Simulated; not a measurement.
**ThPd2Ge2 (ThCr2Si2 type): a single-point run**

Aim: a sound single-point run of ThPd2Ge2 (ThCr2Si2 type). The structure is shown as the input types it.

Computed with an electronic-structure code (DFT PBE, scalar-relativistic, plane waves, PAW, unless a step's input says otherwise).

14 further runs of the same task are left out: 14 set aside as unsound or not needed.

## Step 1: The starting structure

It takes space group I4/mmm (No. 139, tetragonal). Conventional cell: a = 4.292 Å, b = 4.292 Å, c = 10.119 Å, α = 90.00°, β = 90.00°, γ = 90.00°. Th (site symmetry 4/mmm) is surrounded by 8 Ge at 3.27 Å and 8 Pd at 3.32 Å. Around Pd (site symmetry -4m2) lie 4 Ge at 2.51 Å. Around Ge (site symmetry 4mm) lie 1 Ge at 2.44 Å and 4 Pd at 2.51 Å.

As a file:

```cif
data_structure
_symmetry_space_group_name_H-M 'I4/mmm'
_symmetry_Int_Tables_number 139
_cell_length_a 4.2917
_cell_length_b 4.2917
_cell_length_c 10.1195
_cell_angle_alpha 90.000
_cell_angle_beta 90.000
_cell_angle_gamma 90.000
_cell_volume 186.39
loop_
_atom_site_label
_atom_site_type_symbol
_atom_site_symmetry_multiplicity
_atom_site_Wyckoff_symbol
_atom_site_fract_x
_atom_site_fract_y
_atom_site_fract_z
_atom_site_occupancy
Th1 Th 2 a 0.00000 0.00000 0.00000 1
Pd1 Pd 4 d 0.00000 0.50000 0.25000 1
Ge1 Ge 4 e 0.00000 0.00000 0.37933 1
```

## Step 2: The calculation

Contents of input.yaml:

```yaml
crystal:
  lattice:
    - [-2.14586019035, 2.14586019035, 5.05973120155]
    - [2.14586019035, -2.14586019035, 5.05973120155]
    - [2.14586019035, 2.14586019035, -5.05973120155]
  atoms:
    - { symbol: Th, position: [-1.054948430198e-18, -1.054948430198e-18, -2.131954365233e-34] }
    - { symbol: Pd, position: [0.75, 0.25, 0.5] }
    - { symbol: Pd, position: [0.25, 0.75, 0.5] }
    - { symbol: Ge, position: [0.3793300489187, 0.3793300489187, -2.338633387137e-34] }
    - { symbol: Ge, position: [0.6206699510813, 0.6206699510813, -1.603843235153e-34] }
basis:
  ecutwfc: "520 ev"
  ecutrho_ratio: 4
kpoints:
  mp_grid: { grid: [8, 8, 8] }
hamiltonian:
  xc: pbe
scf:
  occupations: { method: gaussian, width: 0.05 }
  max_iter: 80
output:
  forces: true
  stress: true
```

On the command line:

```sh
$ dft run input.yaml --threads 8 --pin off --max-ram 12288MiB --backend cpu --events-out ev --progress --plain --runs-dir out
```

What happens when this is run?

The program refused the input before any cycle. Its message: «line 13 column 12: unknown unit factor `ev` — a unit is read by its exact case: `eV` is a unit here, `ev` is not»

A slip in the unit of the value.

Remedy: give the value in a unit that the key reads.
